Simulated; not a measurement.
**ZnBr2: the cell at several levels of theory**

One table from this session's results is given with a row withheld; the runs are named, their logs left out.

The runs shown are made with an electronic-structure code. PAW datasets, plane waves, zero pressure. Spin-unpolarised throughout. Whether this structure exists isn't addressed.

### Starting point

This is the cell as the run starts from it, not yet at rest; its lengths are not the crystal's.

It is cubic, Fm-3m (No. 225); conventional cell a = 5.887 Å, 17.01 Å³ an atom. Near Zn stand 8 Br at 2.55 Å; near Br stand 4 Zn at 2.55 Å.

As a file:

```cif
data_structure
_symmetry_space_group_name_H-M 'Fm-3m'
_symmetry_Int_Tables_number 225
_cell_length_a 5.8875
_cell_length_b 5.8875
_cell_length_c 5.8875
_cell_angle_alpha 90.000
_cell_angle_beta 90.000
_cell_angle_gamma 90.000
_cell_volume 204.07
loop_
_atom_site_label
_atom_site_type_symbol
_atom_site_symmetry_multiplicity
_atom_site_Wyckoff_symbol
_atom_site_fract_x
_atom_site_fract_y
_atom_site_fract_z
_atom_site_occupancy
Zn1 Zn 4 a 0.00000 0.00000 0.00000 1
Br1 Br 8 c 0.25000 0.75000 0.75000 1
```

The first run:

Contents of input.yaml:

```yaml
crystal:
  lattice:
    - [0.0, 2.9437306676, 2.9437306676]
    - [2.9437306676, 0.0, 2.9437306676]
    - [2.9437306676, 2.9437306676, 0.0]
  atoms:
    - { symbol: Zn, position: [0.0, 0.0, 0.0] }
    - { symbol: Br, position: [0.25, 0.25, 0.25] }
    - { symbol: Br, position: [0.75, 0.75, 0.75] }
kpoints:
  mp_grid: { grid: [8, 8, 8] }
hamiltonian:
  xc: pbe
scf:
  occupations: { method: fermi_dirac, width: 0.02 }
relax:
  f_tol: 0.005
  cell: {}
```

Launch:

```
> dft run input.yaml --threads 2 --pin off --max-ram 2211MiB --backend cpu --events-out ev --progress --plain --runs-dir out
```

Among the steps run: Relaxation with PBE; Relaxing with r2SCAN; Relaxing with PBEsol; LDA: cell and atoms; HSE06: cell and atoms.

One table of the session follows, with a row left open; its other results are not shown here.

```
 level  a (Å)  volume (Å³/atom)
   PBE  6.759            25.734
r2SCAN  6.692            24.973
PBEsol  6.623            24.208
   LDA  6.538            23.294
 HSE06      ?                 ?
```

Q: Estimate the row for HSE06 from the others.

**Answer.** a (Å): 6.695; volume (Å³/atom): 25.005. In the column «a (Å)» it lies between r2SCAN (6.692) and PBE (6.759).

LDA gives the smallest cell and PBE the largest; they differ by 10.5 % in volume, a mean of 3.4 % in length. The meshes differ: PBE 8×8×8, r2SCAN 6×6×6, PBEsol 6×6×6, LDA 6×6×6, HSE06 4×4×4.

Wall-clock times with 3 atoms in the input: PBEsol relaxation, 2.5 s; LDA relaxation, 2.7 s; r2SCAN relaxation, 6.5 s; PBE relaxation, 7.3 s; HSE06 relaxation, 23 s. They ran on 2 threads (processor not recorded). This isn't a like-for-like benchmark. The program was a development build.
